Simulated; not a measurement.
Method: DFT PBE, scalar-relativistic, plane waves, PAW. All cells share a 420 eV cutoff and Γ-centred k meshes spaced at most about 0.3 Å⁻¹ (about 0.25 or finer for metals, 2π included). No spin polarisation in the final relaxations.

These are static total energies at zero pressure.

Compare these two cells of Co3Si8Ni, each relaxed at this level.

A.

Space group Pm-3m (No. 221). a = 5.371 Å, b = 5.371 Å, c = 5.371 Å, α = 90.00°, β = 90.00°, γ = 90.00°
| atom | site | symmetry | x | y | z |
| --- | --- | --- | --- | --- | --- |
| Co | 3c | 4/mm.m | 0.5000 | 0.0000 | 0.5000 |
| Si | 8g | .3m | 0.7479 | 0.2521 | 0.7479 |
| Ni | 1a | m-3m | 0.0000 | 0.0000 | 0.0000 |

B.

Space group P4/mmm (No. 123). a = 3.795 Å, b = 3.795 Å, c = 10.757 Å, α = 90.00°, β = 90.00°, γ = 90.00°
```csv
atom,site,symmetry,x,y,z
Co,1a,4/mmm,0.0000,0.0000,0.0000
Co,2h,4mm,0.5000,0.5000,0.2513
Si,4i,2mm.,0.5000,0.0000,0.1242
Si,4i,2mm.,0.0000,0.5000,0.3719
Ni,1b,4/mmm,0.0000,0.0000,0.5000
```

Problem. Which placement of the atoms is lower in energy, and by how much?

Solution. They are level within the accuracy (4 meV/atom apart, with A the lower in these runs). The two share one framework of sites and differ in which element sits where. A has space group Pm-3m (No. 221), 12.9 Å³/atom and no gap on its mesh; B has space group P4/mmm (No. 123), 12.9 Å³/atom and no gap. Counting Si atoms around Co and Ni (those within 1.25 times the shortest such distance or 1.15 times the sum of covalent radii), A and B both have Co 8, Ni 8. In A, Co has 8 Si at 2.32 Å; around Si lie 3 Co at 2.32 Å, 1 Ni at 2.35 Å and 6 Si at 2.66–2.71 Å; Ni is surrounded by 8 Si at 2.35 Å. In B, Co on a site of symmetry 4/mmm is surrounded by 8 Si at 2.32 Å; Si on its first site has 4 Co at 2.32–2.34 Å and 6 Si at 2.66–2.68 Å; Ni has 8 Si at 2.34 Å; 2 more sites not described. Both come from invented guesses.

For metals, differences of a few meV/atom aren't resolved. Trial moments died out on the coarse mesh in Pm-3m and P4/mmm; another magnetic start might hold. Cells relaxed within their symmetry can be saddle points.

Wall-clock times with 12 atoms in the input, where recorded: PBE single point (2 runs), 34 to 57 s each; PBE cell relaxation (2 runs), 2.2 to 3.9 min each. They ran on one thread of AMD EPYC 7R43 (Zen 3). Launch command: `dft run input.yaml --threads 1 --pin off --max-ram 2560MiB --backend cpu --events-out ev --progress --plain --runs-dir out`. The times give a sense of scale, and aren't a controlled comparison. The hosts were shared, and the program was a development build.
